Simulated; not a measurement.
Computed with DFT PBE, scalar-relativistic, plane waves, PAW. Cutoff 420 eV, Γ-centred meshes of about 0.25 Å⁻¹ or finer for metals and 0.3 Å⁻¹ for insulators (2π included), Gaussian smearing. No spin polarisation.

Relaxed forms of Be₃Te₂O:

Cell 1.

```
Be Te O
1.0
    -1.86117    5.49512    2.43121
     1.86117   -5.49512    2.43121
     1.86117    5.49512   -2.43121
Be Te O
3 2 1
Direct
  0.93533 0.81241 0.12292
  0.68949 0.81241 0.87708
  0.15882 0.65882 0.50000
  0.66429 0.00288 0.66141
  0.34146 0.00288 0.33859
  0.99061 0.99061 0.00000
```

Cell 2.

```
Be Te O
1.0
     6.18934    0.00000    0.00000
    -3.09467    5.36013    0.00000
     0.00000    0.00000    5.68587
Be Te O
3 2 1
Direct
  0.74945 0.00000 0.00000
  0.00000 0.74945 0.00000
  0.25055 0.25055 0.00000
  0.33333 0.66667 0.00000
  0.66667 0.33333 0.00000
  0.00000 0.00000 0.00000
```

Cell 3.

```
Be Te O
1.0
     3.07841   -5.39439    0.00000
     3.07841    5.39439    0.00000
    -2.21428    0.00000    3.35978
Be Te O
3 2 1
Direct
  0.33057 0.07824 0.24308
  0.07824 0.33057 0.24308
  0.78360 0.78360 0.09753
  0.65530 0.32356 0.99142
  0.32356 0.65530 0.99142
  0.04868 0.04868 0.15237
```

Cell 4.

```
Be Te O
1.0
     5.46469   -3.04362    0.00000
     5.46469    3.04362    0.00000
     0.00000    0.00000    5.81170
Be Te O
6 4 2
Direct
  0.84440 0.40346 0.92274
  0.59654 0.15560 0.92274
  0.09316 0.90684 0.81369
  0.40346 0.84440 0.42274
  0.15560 0.59654 0.42274
  0.90684 0.09316 0.31369
  0.16566 0.51787 0.00687
  0.51787 0.16566 0.50687
  0.48213 0.83434 0.00687
  0.83434 0.48213 0.50687
  0.86102 0.13898 0.99710
  0.13898 0.86102 0.49710
```

Their energies and Kohn–Sham gaps, in order of energy:

| row | ΔE (meV/atom) | gap on mesh (eV) |
| --- | --- | --- |
| a | 0 | 1.96 |
| b | 88 | 2.31 |
| c | 94 | 1.47 |
| d | 155 | 0.40 |

Question: Which row belongs to which cell?

Answer: Row a is cell 3, row b is cell 2, row c is cell 4, row d is cell 1. Counting O or Te atoms around Be (for each partner element, those within 1.25 times its shortest distance or 1.15 times the sum of covalent radii, where it is the nearest in units of that sum or under 1.3; a plus sign parts groups by distance over the sum of covalent radii; a slash parts the counts of unlike sites): cell 1 (Imm2, 16.6 Å³/atom) has Be 2+2/4; cell 2 (P-62m, 31.4 Å³/atom) has Be 3; cell 3 (Cm, 18.6 Å³/atom) has Be 3/4; cell 4 (Cmc2_1, 16.1 Å³/atom) has Be 4.

Gaps are read on each cell's k mesh and can be smaller between its points; Kohn–Sham gaps at this level usually fall short of measured ones. The missing spin–orbit coupling can work the other way here. No dispersion correction is applied, so the spacing and binding between layers, chains or molecules are poorly described (P-62m), and this can change margins and order among such cells. Spin–orbit coupling, which can matter for Te, is left out. With atoms moved at random, cell 1 (by 155 meV/atom) and cell 4 (by 87 meV/atom) fell into a lower structure and cell 3 came back. Cell 2 had no clear such test and can be a saddle point.

Wall time of the runs, where recorded: PBE cell relaxation (4 runs, 6 to 12 atoms), 3.7 to 16 min each on one thread; PBE phonon run, 12 min on 3 threads. They ran on Intel Xeon at 2.5 GHz (Skylake/Cascade Lake). Launch command of the longest: `dft run input.yaml --threads 1 --pin off --max-ram 2560MiB --backend cpu --events-out ev --progress --plain --runs-dir out`. The times give a sense of scale, and aren't a controlled comparison. The hosts were shared, so the times are rough. The program was a development build.
